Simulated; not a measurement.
# The perfect (6,0) C nanotube

What gap, if any, does the (6,0) C nanotube have, and how does it change with the functional and under strain?

Main program and level: unnamed code; DFT PBE, plane waves, PAW; relaxation of a wire's period, in the first sound run; inputs show where later runs differ.

## 1. Starting point

The cell holds 24 atoms: 24 C. Its edges and angles: a = 11.497 Å, b = 11.497 Å, c = 4.260 Å, α = 90.0°, β = 90.0°, γ = 90.0°. Vacuum lies along a and b. The structure's axis is c.

## 2. Relaxing the period

Band widths follow the bond lengths, so the wire is relaxed first. The atoms and the third cell vector are free; the box across stays fixed as vacuum. A Fermi-Dirac smearing is set since the result may be a metal. The pressure printed is a third of the stress's trace over the whole box, vacuum included; only the stress along the axis is relaxed.

Contents of input.yaml:

```yaml
crystal:
  lattice:
    - [11.497, 0.0, 0.0]
    - [0.0, 11.497, 0.0]
    - [0.0, 0.0, 4.26]
  atoms:
    - { symbol: C, position: [0.295729321, 0.500014012, 0.0] }
    - { symbol: C, position: [0.397871666, 0.676929744, 0.0] }
    - { symbol: C, position: [0.397871666, 0.32309828, 0.0] }
    - { symbol: C, position: [0.602156357, 0.676929744, 0.0] }
    - { symbol: C, position: [0.602156357, 0.32309828, 0.0] }
    - { symbol: C, position: [0.704298703, 0.500014012, 0.0] }
    - { symbol: C, position: [0.295729321, 0.500014012, 0.333333333] }
    - { symbol: C, position: [0.397871666, 0.676929744, 0.333333333] }
    - { symbol: C, position: [0.397871666, 0.32309828, 0.333333333] }
    - { symbol: C, position: [0.602156357, 0.676929744, 0.333333333] }
    - { symbol: C, position: [0.602156357, 0.32309828, 0.333333333] }
    - { symbol: C, position: [0.704298703, 0.500014012, 0.333333333] }
    - { symbol: C, position: [0.32309828, 0.602156357, 0.5] }
    - { symbol: C, position: [0.32309828, 0.397871666, 0.5] }
    - { symbol: C, position: [0.500014012, 0.704298703, 0.5] }
    - { symbol: C, position: [0.500014012, 0.295729321, 0.5] }
    - { symbol: C, position: [0.676929744, 0.602156357, 0.5] }
    - { symbol: C, position: [0.676929744, 0.397871666, 0.5] }
    - { symbol: C, position: [0.32309828, 0.602156357, 0.833333333] }
    - { symbol: C, position: [0.32309828, 0.397871666, 0.833333333] }
    - { symbol: C, position: [0.500014012, 0.704298703, 0.833333333] }
    - { symbol: C, position: [0.500014012, 0.295729321, 0.833333333] }
    - { symbol: C, position: [0.676929744, 0.602156357, 0.833333333] }
    - { symbol: C, position: [0.676929744, 0.397871666, 0.833333333] }
kpoints:
  mp_grid: { grid: [1, 1, 19] }
scf:
  occupations: { method: fermi_dirac, width: 0.05 }
hamiltonian:
  xc: pbe
relax:
  cell: { fix: [a, b, alpha, beta, gamma] }
  max_steps: 60
```

Launch:

```console
dft run input.yaml --threads 8 --pin off --max-ram 16384MiB --backend cpu --events-out ev --progress --plain --runs-dir out
```

Numbers of over 12 decimals in the logs are rounded to 6 here.

What it wrote:

```text
Engine: dft, x86_64-unknown-linux-gnu
Pseudopotentials: kind: paw
Pseudopotential: C, paw, valence charge 4, recommended cutoff 420 eV (normal), C.paw
Functional definition: PBE
  parameter kappa = 0.804
  parameter beta = 0.066725
  exchange = pbe_x(kappa = kappa, mu = beta*pi^2/3)
  correlation = pbe_c(beta = beta)
Crystal: 24 atoms, lattice volume = 563.091 Å³
Basis set: ecut = 420 eV, 10983 PW (Γ), exchange–correlation on 160×160×60 points (8 copies of the dense FFT grid, shifted against one another)
Bands: 72, of which v1, the nominal top of the filled ones, is band 48 counted from 1 (47 counted from 0)
Symmetry: 16 space group operations
Space group: P42/mmc (ITA 131), of the structure as read, at distance tolerance 8.3e-5 Å
k-points: 10 of 19
Non-local potential: C, projectors of the file, l = 0: 2, l = 1: 2, l = 2: 1
PAW form: soft (Blöchl's): semilocal exchange-correlation on the pseudo side does not see the compensation charge
PAW one-centre angular grid: C, 110 points (default); XC on 64 Gauss nodes
Initial density: superposition of atomic densities (neutral atoms: chi_scale 0, normalization atom), corrected by the library's trained network
Initial wavefunctions: pseudopotential atomic-orbital guess
Functional: x = pbe(κ = 0.804, μ = 0.219515), c = pbe(β = 0.066725)
SCF iter   1: F=—  HF=-6013.457860 eV  |F-HF|=—  |Δ(HF+E_count)|=         —  Δρ=4.71e-3  dr2=6.79e-2  ethr=1.77e-3  ⟨swp⟩=13.9  Hψ=5303  notcnv=0  defer=65
preconditioner: auto → LDOS  [metal: Δε(μ)=0.029 eV  Ē_g=14.179 eV  σ=0.050 eV  W_gap=0.14  n_scr=86 (ndim 8)  ℏωp=15.3 eV  f_vac=0.598  D(μ)=3.11/eV (n_scr^D=8)  β→1.0]
SCF iter   2: F=—  HF=-6013.511096 eV  |F-HF|=—  |Δ(HF+E_count)|=   5.32e-2  Δρ=5.94e-4  dr2=2.53e-3  ethr=7.07e-5  ⟨swp⟩=3.8  Hψ=1677  notcnv=0  defer=156
SCF iter   3: F=—  HF=-6013.511142 eV  |F-HF|=—  |Δ(HF+E_count)|=   4.58e-5  Δρ=1.86e-4  dr2=4.04e-4  ethr=2.63e-6  ⟨swp⟩=2.0  Hψ=1093  notcnv=0  defer=156
SCF iter   4: F=—  HF=-6013.511074 eV  |F-HF|=—  |Δ(HF+E_count)|=   6.77e-5  Δρ=7.90e-5  dr2=4.49e-5  ethr=4.21e-7  ⟨swp⟩=2.0  Hψ=957  notcnv=0  defer=156
SCF iter   5: F=—  HF=-6013.511068 eV  |F-HF|=—  |Δ(HF+E_count)|=   5.61e-6  Δρ=2.08e-5  dr2=2.62e-6  ethr=4.68e-8  ⟨swp⟩=2.0  Hψ=960  notcnv=0  defer=156
SCF iter   6: F=—  HF=-6013.511068 eV  |F-HF|=—  |Δ(HF+E_count)|=   6.77e-7  Δρ=4.14e-6  dr2=1.23e-7  ethr=2.73e-9  ⟨swp⟩=2.0  Hψ=1016  notcnv=0  defer=156
SCF iter   7: F=-6013.511068 eV  HF=-6013.511068 eV  |F-HF|=1.18e-9  |Δ(HF+E_count)|=   2.10e-8  Δρ=4.32e-7  dr2=1.84e-9  ethr=1.04e-10  ⟨swp⟩=4.3  Hψ=2207  notcnv=0
SCF 1 converged in 7 iterations: F = -6013.511068 eV  dr2 = 1.84e-9
  greatest PAW one-centre occupation: 0.678 electrons in one spin orbital (limit 2), on the C atom at site 19 (counted from 0), in its partial waves of l = 0
relax step   1: F+E_penalty+E_count = -6013.51106765 eV  Δ(F+E_penalty+E_count) = +0.000e0 eV  max|allowed force component| = 8.752e-1 eV/Å  Δτ_max = 0.0000 Å  P = +4.575 GPa  Ω = 563.091 Å³  fix = [a, b, alpha, beta, gamma]  reactions: a +5.813, b +5.813 GPa  (7 SCF iters, dr2 threshold 1.00e-7 eV, accepted)
Crystal: 24 atoms, lattice volume = 563.042 Å³
Initial density: handed on by an earlier stage of this run
Initial wavefunctions: those handed on with the density
iter 1 solved again at ethr=6.84e-4 eV; its pass at ethr=3.10e-3 eV (dr2=6.56e-1 eV) is discarded
SCF iter   1: F=—  HF=-6014.231711 eV  |F-HF|=—  |Δ(HF+E_count)|=         —  Δρ=1.12e-2  dr2=6.33e-1  ethr=6.84e-4  ⟨swp⟩=3.1  Hψ=3202  notcnv=0  defer=1
preconditioner: auto → LDOS  [metal: Δε(μ)=0.110 eV  Ē_g=13.847 eV  σ=0.050 eV  W_gap=0.48  n_scr=86 (ndim 8)  ℏωp=15.3 eV  f_vac=0.590  D(μ)=2.50/eV (n_scr^D=8)  β→1.0]
SCF iter   2: F=—  HF=-6014.248140 eV  |F-HF|=—  |Δ(HF+E_count)|=   1.64e-2  Δρ=6.74e-3  dr2=6.90e-1  ethr=6.60e-4  ⟨swp⟩=4.1  Hψ=2162  notcnv=0  defer=64
SCF iter   3: F=—  HF=-6014.045699 eV  |F-HF|=—  |Δ(HF+E_count)|=   2.02e-1  Δρ=7.66e-4  dr2=1.29e-3  ethr=6.60e-4  ⟨swp⟩=2.9  Hψ=1153  notcnv=0  defer=107
SCF iter   4: F=—  HF=-6014.045226 eV  |F-HF|=—  |Δ(HF+E_count)|=   4.73e-4  Δρ=8.06e-5  dr2=1.73e-5  ethr=1.35e-6  ⟨swp⟩=2.4  Hψ=1245  notcnv=0  defer=121
SCF iter   5: F=-6014.045250 eV  HF=-6014.045249 eV  |F-HF|=4.92e-7  |Δ(HF+E_count)|=   2.32e-5  Δρ=1.20e-5  dr2=3.70e-7  ethr=2.50e-9  ⟨swp⟩=5.0  Hψ=2629  notcnv=0
SCF 2 converged in 5 iterations: F = -6014.045250 eV  dr2 = 3.70e-7
  greatest PAW one-centre occupation: 0.672 electrons in one spin orbital (limit 2), on the C atom at site 18 (counted from 0), in its partial waves of l = 0
relax step   2: F+E_penalty+E_count = -6014.04524963 eV  Δ(F+E_penalty+E_count) = -5.342e-1 eV  max|allowed force component| = 6.146e-1 eV/Å  Δτ_max = 0.0456 Å  P = +1.545 GPa  Ω = 563.042 Å³  energy of the carried Pulay correction = +6.452e-5 eV  fix = [a, b, alpha, beta, gamma]  reactions: a +2.039, b +2.039 GPa  (5 SCF iters, dr2 threshold 2.40e-6 eV, accepted)
Crystal: 24 atoms, lattice volume = 563.373 Å³
iter 1 solved again at ethr=1.74e-4 eV; its pass at ethr=3.10e-3 eV (dr2=1.68e-1 eV) is discarded
SCF iter   1: F=—  HF=-6014.198720 eV  |F-HF|=—  |Δ(HF+E_count)|=         —  Δρ=5.67e-3  dr2=1.64e-1  ethr=1.74e-4  ⟨swp⟩=4.8  Hψ=3024  notcnv=0
preconditioner: auto → LDOS  [metal: Δε(μ)=0.094 eV  Ē_g=13.807 eV  σ=0.050 eV  W_gap=0.42  n_scr=86 (ndim 8)  ℏωp=15.3 eV  f_vac=0.586  D(μ)=2.65/eV (n_scr^D=8)  β→1.0]
SCF iter   2: F=—  HF=-6014.196275 eV  |F-HF|=—  |Δ(HF+E_count)|=   2.45e-3  Δρ=3.34e-3  dr2=1.63e-1  ethr=1.70e-4  ⟨swp⟩=4.8  Hψ=1808  notcnv=0
SCF iter   3: F=—  HF=-6014.149043 eV  |F-HF|=—  |Δ(HF+E_count)|=   4.72e-2  Δρ=3.80e-4  dr2=3.75e-4  ethr=1.70e-4  ⟨swp⟩=2.8  Hψ=1329  notcnv=0  defer=29
SCF iter   4: F=—  HF=-6014.148853 eV  |F-HF|=—  |Δ(HF+E_count)|=   1.90e-4  Δρ=4.78e-5  dr2=5.80e-6  ethr=3.90e-7  ⟨swp⟩=2.0  Hψ=1314  notcnv=0  defer=46
SCF iter   5: F=-6014.148860 eV  HF=-6014.148860 eV  |F-HF|=2.66e-7  |Δ(HF+E_count)|=   7.02e-6  Δρ=7.04e-6  dr2=1.20e-7  ethr=2.50e-9  ⟨swp⟩=4.9  Hψ=2359  notcnv=0
SCF 3 converged in 5 iterations: F = -6014.148860 eV  dr2 = 1.20e-7
  greatest PAW one-centre occupation: 0.669 electrons in one spin orbital (limit 2), on the C atom at site 23 (counted from 0), in its partial waves of l = 0
relax step   3: F+E_penalty+E_count = -6014.14886041 eV  Δ(F+E_penalty+E_count) = -1.036e-1 eV  max|allowed force component| = 2.210e-1 eV/Å  Δτ_max = 0.0226 Å  P = +0.079 GPa  Ω = 563.373 Å³  energy of the carried Pulay correction = -3.700e-4 eV  fix = [a, b, alpha, beta, gamma]  reactions: a +0.174, b +0.174 GPa  (5 SCF iters, dr2 threshold 2.40e-6 eV, accepted)
[...]
relax step   4: F+E_penalty+E_count = -6014.15486303 eV  Δ(F+E_penalty+E_count) = -6.003e-3 eV  max|allowed force component| = 1.283e-2 eV/Å  Δτ_max = 0.0027 Å  P = +0.009 GPa  Ω = 563.411 Å³  energy of the carried Pulay correction = -4.189e-4 eV  fix = [a, b, alpha, beta, gamma]  reactions: a -0.007, b -0.007 GPa  (4 SCF iters, dr2 threshold 2.40e-6 eV, accepted)
[...]
relax step   5: F+E_penalty+E_count = -6014.15479566 eV  Δ(F+E_penalty+E_count) = +6.738e-5 eV  max|allowed force component| = 1.831e-3 eV/Å  Δτ_max = 0.0002 Å  P = -0.019 GPa  Ω = 563.478 Å³  energy of the carried Pulay correction = -5.074e-4 eV  fix = [a, b, alpha, beta, gamma]  reactions: a -0.017, b -0.017 GPa  (4 SCF iters, dr2 threshold 1.03e-8 eV, accepted)
Initial wavefunctions: pseudopotential atomic-orbital guess (no wavefunctions were taken with the density)
iter 1 solved again at ethr=3.66e-7 eV; its pass at ethr=3.10e-3 eV (dr2=3.51e-4 eV) is discarded
SCF iter   1: F=—  HF=-6014.155161 eV  |F-HF|=—  |Δ(HF+E_count)|=         —  Δρ=2.51e-6  dr2=6.15e-9  ethr=3.66e-7  ⟨swp⟩=7.2  Hψ=7742  notcnv=0  defer=2
eigensolver tolerance schedule: the retry pair's looser diagonalisation over-reported the residual by 57124.58 of it (diagonalisation noise at an unbounded share of the residual, at the tolerance the schedule requests for it); recorded, not acted on — ethr = c·dr2/N_el stays at c = 1.0e-1
preconditioner: auto → LDOS  [metal: Δε(μ)=0.062 eV  Ē_g=13.853 eV  σ=0.050 eV  W_gap=0.30  n_scr=86 (ndim 8)  ℏωp=15.3 eV  f_vac=0.586  D(μ)=2.92/eV (n_scr^D=8)  β→1.0]
SCF iter   2: F=—  HF=-6014.154991 eV  |F-HF|=—  |Δ(HF+E_count)|=   1.70e-4  Δρ=1.30e-6  dr2=5.62e-9  ethr=6.41e-12  ⟨swp⟩=4.2  Hψ=2150  notcnv=0  defer=1
SCF iter   3: F=—  HF=-6014.154991 eV  |F-HF|=—  |Δ(HF+E_count)|=   3.07e-8  Δρ=5.41e-7  dr2=5.48e-10  ethr=5.85e-12  ⟨swp⟩=2.3  Hψ=1002  notcnv=0  defer=1
SCF iter   4: F=-6014.154991 eV  HF=-6014.154991 eV  |F-HF|=5.28e-10  |Δ(HF+E_count)|=   3.02e-8  Δρ=1.41e-7  dr2=1.76e-10  ethr=1.00e-12  ⟨swp⟩=4.8  Hψ=2221  notcnv=0
SCF 6 converged in 4 iterations: F = -6014.154991 eV  dr2 = 1.76e-10
  greatest PAW one-centre occupation: 0.669 electrons in one spin orbital (limit 2), on the C atom at site 22 (counted from 0), in its partial waves of l = 0
relax step   6: F+E_penalty+E_count = -6014.15499124 eV  Δ(F+E_penalty+E_count) = -1.956e-4 eV  max|allowed force component| = 1.800e-3 eV/Å  Δτ_max = 0.0000 Å  P = -0.014 GPa  Ω = 563.478 Å³  fix = [a, b, alpha, beta, gamma]  reactions: a -0.003, b -0.003 GPa  stress off target by 3.62e-2 GPa on what of the cell is left free  SCF on the basis re-selected at this cell (its energy is not comparable with the rows above)  (4 SCF iters)
basis re-selected at this cell: Δ(F+E_penalty+E_count) = -1.956e-4 eV, ΔP = +0.004 GPa vs the last step (what re-selecting the basis moved, of the pressure what is left beyond the Pulay correction that the steps carried, after the strain that the cell walked since its last selection, with what the two solves' SCF thresholds leave and, on support functions, any second-order correction that the steps lacked; it is no m [...]
SCF converged after 4 iterations
Free energy (F): -6014.154991 eV
Harris-Foulkes:  -6014.154991 eV  (|F-HF|=5.28e-10)
Internal energy: -6014.133886 eV  (E = F + TS)
E sigma→0 (E₀):  -6014.144439 eV
Entropy (-TS):   -0.021105 eV (-0.879 meV/atom)
Fermi energy:    -0.337547 eV
--- Per-component energies (eV) ---
  E_band       = -887.327074
  E_kinetic    = 2172.573202
  E_local      = -19861.978180  (includes V_loc(G=0)·N_el)
  E_nonlocal   = 653.513028
  E_hartree    = 8865.392924
  E_xc         = -1147.784271
  E_vxc        = -1420.762602  (∫ρ·V_xc dr)
  E_paw        = -2382.794853  (= ΣΔE_a)
  E_vpaw       = -161.459813  (= ΣTr[D̂ρ^β])
  E_aug_tail   = 0.000172  (compensation charges beyond the density's cutoff)
  E_ewald      = 5686.944092
  E_smearing   = -0.021105  (= −TS)
  E_closure    = -0.000000  (closes the sum)
  Σ components = -6014.154991   (vs F -6014.154991, Δ=0.00e0)
--- Forces (eV/Å), atoms counted from 1 ---
  atom   1  C      0.00034966     0.00000000     0.00180006
  atom   2  C      0.00012864    -0.00057558     0.00146168
  atom   3  C      0.00012864     0.00057558     0.00146168
  atom   4  C     -0.00012864    -0.00057558     0.00146168
  atom   5  C     -0.00012864     0.00057558     0.00146168
  atom   6  C     -0.00034966     0.00000000     0.00180006
  atom   7  C      0.00034966     0.00000000    -0.00180006
  atom   8  C      0.00012864    -0.00057558    -0.00146168
  atom   9  C      0.00012864     0.00057558    -0.00146168
  atom  10  C     -0.00012864    -0.00057558    -0.00146168
  atom  11  C     -0.00012864     0.00057558    -0.00146168
  atom  12  C     -0.00034966    -0.00000000    -0.00180006
  atom  13  C      0.00057558    -0.00012864     0.00146168
  atom  14  C      0.00057558     0.00012864     0.00146168
  atom  15  C     -0.00000000    -0.00034966     0.00180006
  atom  16  C     -0.00000000     0.00034966     0.00180006
  atom  17  C     -0.00057558    -0.00012864     0.00146168
  atom  18  C     -0.00057558     0.00012864     0.00146168
  atom  19  C      0.00057558    -0.00012864    -0.00146168
  atom  20  C      0.00057558     0.00012864    -0.00146168
  atom  21  C     -0.00000000    -0.00034966    -0.00180006
  atom  22  C     -0.00000000     0.00034966    -0.00180006
  atom  23  C     -0.00057558    -0.00012864    -0.00146168
  atom  24  C     -0.00057558     0.00012864    -0.00146168
  max |Σ_I F_I| component: 1.73e-18 eV/Å
--- Stress (GPa, compression-positive) ---
       -0.003085       0.000000       0.000000
        0.000000      -0.003085       0.000000
        0.000000       0.000000      -0.036167
  P = ⅓ Tr σ = -0.0141 GPa (-0.141 kbar)
--- Relaxed structure (5 steps of the walk, 5 accepted, 1 SCFs on fresh bases) ---
  F+E_penalty+E_count = -6014.15499124 eV   max|allowed force component| = 1.800e-3 eV/Å   (the final SCF, on the basis selected at the relaxed cell)
  cell:  # Å, volume = 563.4781 Å³
    - [11.497, 0.0, 0.0]
    - [0.0, 11.497, 0.0]
    - [0.0, 0.0, 4.262928]
  atoms:
    - { symbol: C, position: [0.289673, 0.500014, 0.00130872] }
    - { symbol: C, position: [0.394845, 0.682171, 0.00129669] }
    - { symbol: C, position: [0.394845, 0.317857, 0.00129669] }
    - { symbol: C, position: [0.605183, 0.682171, 0.00129669] }
    - { symbol: C, position: [0.605183, 0.317857, 0.00129669] }
    - { symbol: C, position: [0.710355, 0.500014, 0.00130872] }
    - { symbol: C, position: [0.289673, 0.500014, 0.332025] }
    - { symbol: C, position: [0.394845, 0.682171, 0.332037] }
    - { symbol: C, position: [0.394845, 0.317857, 0.332037] }
    - { symbol: C, position: [0.605183, 0.682171, 0.332037] }
    - { symbol: C, position: [0.605183, 0.317857, 0.332037] }
    - { symbol: C, position: [0.710355, 0.500014, 0.332025] }
    - { symbol: C, position: [0.317857, 0.605183, 0.501297] }
    - { symbol: C, position: [0.317857, 0.394845, 0.501297] }
    - { symbol: C, position: [0.500014, 0.710355, 0.501309] }
    - { symbol: C, position: [0.500014, 0.289673, 0.501309] }
    - { symbol: C, position: [0.682171, 0.605183, 0.501297] }
    - { symbol: C, position: [0.682171, 0.394845, 0.501297] }
    - { symbol: C, position: [0.317857, 0.605183, 0.832037] }
    - { symbol: C, position: [0.317857, 0.394845, 0.832037] }
    - { symbol: C, position: [0.500014, 0.710355, 0.832025] }
    - { symbol: C, position: [0.500014, 0.289673, 0.832025] }
    - { symbol: C, position: [0.682171, 0.605183, 0.832037] }
    - { symbol: C, position: [0.682171, 0.394845, 0.832037] }
```

Elapsed: 11 s, on 8 threads of Intel Xeon Platinum 8559C (Emerald Rapids), shared host; peak memory 2.2 GiB.

Step by step:

```
step  energy less that of the first step (eV)  largest force component (eV/Å)  pressure (GPa)  volume (Å³)
   1                                   0.0000                          0.8752            4.58       563.09
   2                                  -0.5342                          0.6146            1.54       563.04
   3                                  -0.6378                          0.2210            0.08       563.37
   4                                  -0.6438                          0.0128            0.01       563.41
   5                                  -0.6437                          0.0018           -0.02       563.48
  6*                                  -0.6439                          0.0018           -0.01       563.48
```

Relaxation steps marked * repeat the geometry before them on a plane-wave basis chosen anew for their cell, so energy and pressure can jump there.

The run keeps the 16 symmetry operations that it works with, so distortions that break them were not tested.

```
cell as run  before  after  change
      c (Å)   4.260  4.263  +0.1 %
```

The atoms that moved most (Å, along periodic axes as changes of fractional coordinates times the final cell, across vacuum about the mean position):

```
atom      dx      dy      dz  length
  C1  -0.070   0.000   0.006   0.070
 C22   0.000  -0.070  -0.006   0.070
 C16   0.000  -0.070   0.006   0.070
  C7  -0.070   0.000  -0.006   0.070
 C21   0.000   0.070  -0.006   0.070
  C6   0.070   0.000   0.006   0.070
 C12   0.070   0.000  -0.006   0.070
 C15   0.000   0.070   0.006   0.070
```

Numbers from this step:

```
energy at zero smearing    : -6014.1444 eV
cell length along the wire : 4.263 Å
```

The cell's length comes to 4.263 Å with spin left out.

(Part 1 of 3 ends here.)

[Logs are printed without paths, hosts, clocks, repeated set-up lines and the standing remarks that a program may print on its own settings, such as how far it seeks lower states.]

[Hosts, paths, dates, database ids (printed as entryN), source tags and the programs' standing remarks are cut or masked in the printed files.]
